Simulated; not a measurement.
**MgBr2: the cell at several levels of theory**

One table from this session's results is given with a row withheld; the runs are named, their logs left out.

The runs shown are made with an electronic-structure code. PAW datasets, plane waves, zero pressure. No spin polarisation. The prototype was imposed, so other structures may be more stable.

**The structure to begin with**

The sheet's in-plane cell has a = 3.740 Å, b = 3.740 Å (γ = 120.0°), and its outermost atoms lie 3.04 Å apart along the normal. Near Mg stand 6 Br at 2.64 Å; near Br stand 3 Mg at 2.64 Å.

The structure in full:

```cif
data_structure
_symmetry_space_group_name_H-M 'P 1'
_symmetry_Int_Tables_number 1
_cell_length_a 3.7400
_cell_length_b 3.7400
_cell_length_c 18.0000
_cell_angle_alpha 90.000
_cell_angle_beta 90.000
_cell_angle_gamma 120.000
_cell_volume 218.05
loop_
_atom_site_label
_atom_site_type_symbol
_atom_site_fract_x
_atom_site_fract_y
_atom_site_fract_z
_atom_site_occupancy
Mg1 Mg 0.00000 0.00000 0.50000 1
Br1 Br 0.33333 0.66667 0.58443 1
Br2 Br 0.66667 0.33333 0.41557 1
```
Two periodic directions, a and b.

Set-up of the first run:

Input file input.yaml:

```yaml
crystal:
  lattice:
    - [3.7400031, 0.0, 0.0]
    - [-1.87000155, 3.2389376948, 0.0]
    - [0.0, 0.0, 18.0]
  atoms:
    - { symbol: Mg, position: [0.0, 0.0, 0.5] }
    - { symbol: Br, position: [0.3333333333, 0.6666666667, 0.5844280825] }
    - { symbol: Br, position: [0.6666666667, 0.3333333333, 0.4155719175] }
  periodic: [true, true, false]
kpoints:
  mp_grid: { grid: [12, 12, 1] }
hamiltonian:
  xc: pbe
scf:
  occupations: { method: fermi_dirac, width: 0.02 }
relax:
  f_tol: 0.005
  cell: {}
output:
  write_density: true
  write_potential: true
  elf: true
  volumetric_format: npy
```

Steps of the session up to this table: Relaxing with PBE; Relaxation with r2SCAN; Relaxing with PBEsol; LDA: cell and atoms; Relaxation with HSE06.

One of the session's tables, all rows but one given; the rest of the session is left out.

```
 level  a (Å)  area (Å²/atom)
   PBE  3.883           4.353
r2SCAN  3.851           4.282
PBEsol      ?               ?
   LDA  3.757           4.075
 HSE06  3.853           4.286
```

Estimate the missing values for PBEsol.

**Answer.** a (Å): 3.816; area (Å²/atom): 4.205. In the column «a (Å)» it lies between LDA (3.757) and r2SCAN (3.851).

The area runs from LDA (least) to PBE (most), a spread of 6.8 %, or 3.4 % in length if all axes shared it alike. The meshes differ: PBE 12×12×1, r2SCAN 12×12×1, PBEsol 12×12×1, LDA 12×12×1, HSE06 6×6×1.

Limits of these values: Warnings in the runs' records: band table not solved further, slab cell height set.

Wall times with 3 atoms in the input: LDA relaxation, 28 s; PBEsol relaxation, 31 s; PBE relaxation, 34 s; r2SCAN relaxation, 38 s; HSE06 relaxation, 2.4 min. They ran on one NVIDIA H100 GPU, with 2 threads of AMD EPYC 7R13 (Zen 3). This isn't a like-for-like benchmark. The hosts were shared, and the program was a development build.
